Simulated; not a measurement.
# HfN/SiC/Mo: conductance against the thickness of the layer, part 2 of 8

Aim: the conductance of HfN/SiC/Mo junctions as the barrier thickens. The lower electrode is HfN rock salt(001), the upper one Mo bcc(001); the barrier is SiC zinc blende(001) (C and C faces). In the first transport cell, after relaxation, the nearest pair of electrode and barrier is Hf–C at 2.28 Å, at a slant, at the lower face and Mo–C at 2.13 Å, at a slant, at the upper one. All share a net of side 3.097 Å, which strains the lower electrode by -3.3 %, the upper one by -1.7 % and the barrier by +0.0 %, against typed lattice constants near PBE's. The first steps treat the bulk electrodes alone.

PBE DFT, plane waves, PAW files (the session's first sound run).

So far: Starting point; The strained electrode, 4 atoms, electrode HfN rock salt(001).

## (3) The strained electrode, 2 atoms, electrode Mo bcc(001)

System of this step: Mo. It takes space group I4/mmm (No. 139, tetragonal). Conventional cell: a = 3.097 Å, b = 3.097 Å, c = 3.187 Å, α = 90.00°, β = 90.00°, γ = 90.00°. Nearest to Mo lie 8 Mo at 2.71 Å.

The electrode is held to the junction's net and relaxed along the normal; its spacing is used for the ideal lead layers.

input.yaml

```yaml
crystal:
  lattice:
    - [3.097, 0.0, 0.0]
    - [0.0, 3.097, 0.0]
    - [0.0, 0.0, 3.1871]
  atoms:
    - { symbol: Mo, position: [0.0, 0.0, 0.0] }
    - { symbol: Mo, position: [0.5, 0.5, 0.5] }
kpoints:
  mp_grid: { grid: [12, 12, 10] }
scf:
  occupations: { method: fermi_dirac, width: 0.1 }
  max_iter: 150
hamiltonian:
  xc: pbe
relax:
  f_tol: 0.01
  max_steps: 40
  cell: { fix: [a, b, angles] }
```

On the command line:

```
dft run input.yaml --threads 4 --pin off --max-ram 12288MiB --backend cpu --events-out ev --progress --plain --runs-dir out
```

Numbers of over 12 decimals in the logs are rounded to 6 here.

Output:

```text
[...]
Crystal: 2 atoms, lattice volume = 30.569 Å³
Basis set: ecut = 420 eV, 603 PW (Γ), exchange–correlation on 48×48×48 points (8 copies of the dense FFT grid, shifted against one another)
Bands: 18, of which v1, the nominal top of the filled ones, is band 14 counted from 1 (13 counted from 0)
Symmetry: 32 space group operations
[...]
k-points: 168 of 1440
[...]
SCF iter   1: F=—  HF=-9912.021906 eV  |F-HF|=—  |Δ(HF+E_count)|=         —  Δρ=3.17e-3  dr2=1.34e-3  ethr=1.77e-3  ⟨swp⟩=5.1  Hψ=13403  notcnv=0
[...]
SCF iter   6: F=-9912.021658 eV  HF=-9912.021658 eV  |F-HF|=1.56e-8  |Δ(HF+E_count)|=   9.05e-8  Δρ=1.05e-5  dr2=1.85e-8  ethr=3.57e-10  ⟨swp⟩=4.0  Hψ=10325  notcnv=0
SCF 1 converged in 6 iterations: F = -9912.021658 eV  dr2 = 1.85e-8
[...]
relax step   1: F+E_penalty+E_count = -9912.02165755 eV  Δ(F+E_penalty+E_count) = +0.000e0 eV  max|allowed force component| = 4.930e-30 eV/Å  Δτ_max = 0.0000 Å  P = +9.167 GPa  Ω = 30.569 Å³  fix = [a, b, alpha, beta, gamma]  reactions: a +12.322, b +12.322 GPa  (6 SCF iters, dr2 threshold 1.00e-7 eV, accepted)
Crystal: 2 atoms, lattice volume = 31.137 Å³
Basis set: ecut = 420 eV, 611 PW (Γ), exchange–correlation on 48×48×48 points (8 copies of the dense FFT grid, shifted against one another)
[...]
SCF iter   6: F=-9912.016305 eV  HF=-9912.016305 eV  |F-HF|=1.82e-12  |Δ(HF+E_count)|=  3.98e-10  Δρ=2.03e-7  dr2=3.66e-12  ethr=3.65e-12  ⟨swp⟩=1.0  Hψ=9041  notcnv=0
SCF 2 converged in 6 iterations: F = -9912.016305 eV  dr2 = 3.66e-12
relax step   2: F+E_penalty+E_count = -9912.01630544 eV  Δ(F+E_penalty+E_count) = +5.352e-3 eV  max|allowed force component| = 1.026e-29 eV/Å  Δτ_max = 0.0000 Å  P = +4.097 GPa  Ω = 31.137 Å³  energy of the carried Pulay correction = -1.793e-4 eV  fix = [a, b, alpha, beta, gamma]  (6 SCF iters, dr2 threshold 2.00e-7 eV, rejected (line search))
Crystal: 2 atoms, lattice volume = 30.761 Å³
[...]
SCF iter   6: F=-9912.023215 eV  HF=-9912.023215 eV  |F-HF|=0.00e0  |Δ(HF+E_count)|=  1.87e-10  Δρ=1.58e-7  dr2=1.95e-12  ethr=1.00e-12  ⟨swp⟩=5.9  Hψ=13742  notcnv=0
SCF 3 converged in 6 iterations: F = -9912.023215 eV  dr2 = 1.95e-12
relax step   3: F+E_penalty+E_count = -9912.02321502 eV  Δ(F+E_penalty+E_count) = -1.557e-3 eV  max|allowed force component| = 1.479e-31 eV/Å  Δτ_max = 0.0000 Å  P = +7.382 GPa  Ω = 30.761 Å³  energy of the carried Pulay correction = -6.116e-5 eV  fix = [a, b, alpha, beta, gamma]  reactions: a +11.143, b +11.143 GPa  (6 SCF iters, accepted)
[...]
relax step   4: F+E_penalty+E_count = -9912.02322177 eV  Δ(F+E_penalty+E_count) = -6.750e-6 eV  max|allowed force component| = 4.930e-30 eV/Å  Δτ_max = 0.0000 Å  P = +7.463 GPa  Ω = 30.752 Å³  energy of the carried Pulay correction = -5.834e-5 eV  fix = [a, b, alpha, beta, gamma]  reactions: a +11.196, b +11.196 GPa  (6 SCF iters, dr2 threshold 4.79e-8 eV, accepted)
[...]
SCF iter   8: F=-9912.023280 eV  HF=-9912.023280 eV  |F-HF|=7.28e-12  |Δ(HF+E_count)|=  1.82e-12  Δρ=1.80e-10  dr2=3.28e-18  ethr=1.00e-12  ⟨swp⟩=1.1  Hψ=6736  notcnv=0
SCF 5 converged in 8 iterations: F = -9912.023280 eV  dr2 = 3.28e-18
relax step   5: F+E_penalty+E_count = -9912.02328040 eV  Δ(F+E_penalty+E_count) = -5.863e-5 eV  max|allowed force component| = 1.321e-29 eV/Å  Δτ_max = 0.0000 Å  P = +7.462 GPa  Ω = 30.752 Å³  fix = [a, b, alpha, beta, gamma]  reactions: a +11.195, b +11.195 GPa  stress off target by 4.64e-3 GPa on what of the cell is left free  SCF on the basis re-selected at this cell (its energy is not comparable with the rows above)  (8 SCF iters)
basis re-selected at this cell: Δ(F+E_penalty+E_count) = -5.863e-5 eV, ΔP = -0.001 GPa vs the last step (what re-selecting the basis moved, of the pressure what is left beyond the Pulay correction that the steps carried, after the strain that the cell walked since its last selection, with what the two solves' SCF thresholds leave and, on support functions, any second-order correction that the steps lacked; it is no m [...]
SCF converged after 8 iterations
Free energy (F): -9912.023280 eV
[...]
Internal energy: -9911.982744 eV  (E = F + TS)
E sigma→0 (E₀):  -9912.003012 eV
Entropy (-TS):   -0.040536 eV (-20.268 meV/atom)
Fermi energy:    21.520912 eV
[...]
--- Stress (GPa, compression-positive) ---
       11.195114       0.000000       0.000000
       -0.000000      11.195114       0.000000
        0.000000       0.000000      -0.004636
  P = ⅓ Tr σ = 7.4619 GPa (74.619 kbar)
--- Band table (eV; the first three rows and the last of 168) ---
  k-point 0: bands = [... 10 lower, 15.9994, 19.9978, 19.9978, 20.3936, 22.9341, 23.4439, 25.5049, 25.6297]
  k-point 1: bands = [... 10 lower, 16.1129, 20.0067, 20.0067, 20.4868, 22.6416, 23.5145, 25.0621, 25.0621]
  k-point 2: bands = [... 10 lower, 16.5828, 20.0570, 20.0570, 20.7632, 21.8708, 23.7040, 23.9241, 23.9241]
  k-point 167: bands = [... 10 lower, 18.9205, 18.9205, 18.9205, 18.9205, 23.8597, 23.8597, 24.1613, 24.1613]
--- Relaxed structure (4 steps of the walk, 3 accepted, 1 SCFs on fresh bases) ---
[...]
cell:  # Å, volume = 30.7523 Å³
    - [3.097, 0.0, 0.0]
    - [0.0, 3.097, 0.0]
    - [0.0, 0.0, 3.206239]
  atoms:
    - { symbol: Mo, position: [0.0, 0.0, 0.0] }
    - { symbol: Mo, position: [0.5, 0.5, 0.5] }
```

It took 4.2 s on 4 threads of Intel Xeon Platinum 8375C at 2.90GHz (Ice Lake), shared host; peak memory 0.46 GiB; 15 s of CPU time.

Step by step:

```
step  energy less that of the first step (eV)  largest force component (eV/Å)  pressure (GPa)  volume (Å³)
   1                                   0.0000                          0.0000            9.17        30.57
   2                                   0.0054                          0.0000            4.10        31.14
   3                                  -0.0016                          0.0000            7.38        30.76
   4                                  -0.0016                          0.0000            7.46        30.75
  5*                                  -0.0016                          0.0000            7.46        30.75
```

Relaxation steps marked * repeat the geometry before them on a plane-wave basis chosen anew for their cell, so energy and pressure can jump there. Relaxation step 2 was tried and not accepted.

The run keeps the 32 symmetry operations that it works with, so distortions that break them were not tested.

```csv
"conventional cell, symmetrised",before,after,change
a (Å),3.097,3.097,+0.0 %
b (Å),3.097,3.097,+0.0 %
c (Å),3.187,3.206,+0.6 %
volume (Å³/atom),15.28,15.38,+0.6 %
```

Final coordinates:

```
Mo
1.0
     3.09700    0.00000    0.00000
     0.00000    3.09700    0.00000
     0.00000    0.00000    3.20624
Mo
2
Cartesian
  0.0000 0.0000 0.0000
  1.5485 1.5485 1.6031
```

This step gave:

```yaml
free_energy: -9912.0233 eV
fermi_energy: 21.52 eV
pressure: 7.462 GPa
```

The cell grew by 0.6 % in volume.

(Part 2 of 8 ends here.)

[Logs are printed without paths, hosts, clocks, repeated set-up lines and the standing remarks that a program may print on its own settings, such as how far it seeks lower states.]

[Hosts, paths, dates, database ids (printed as entryN), source tags and the programs' standing remarks are cut or masked in the printed files.]
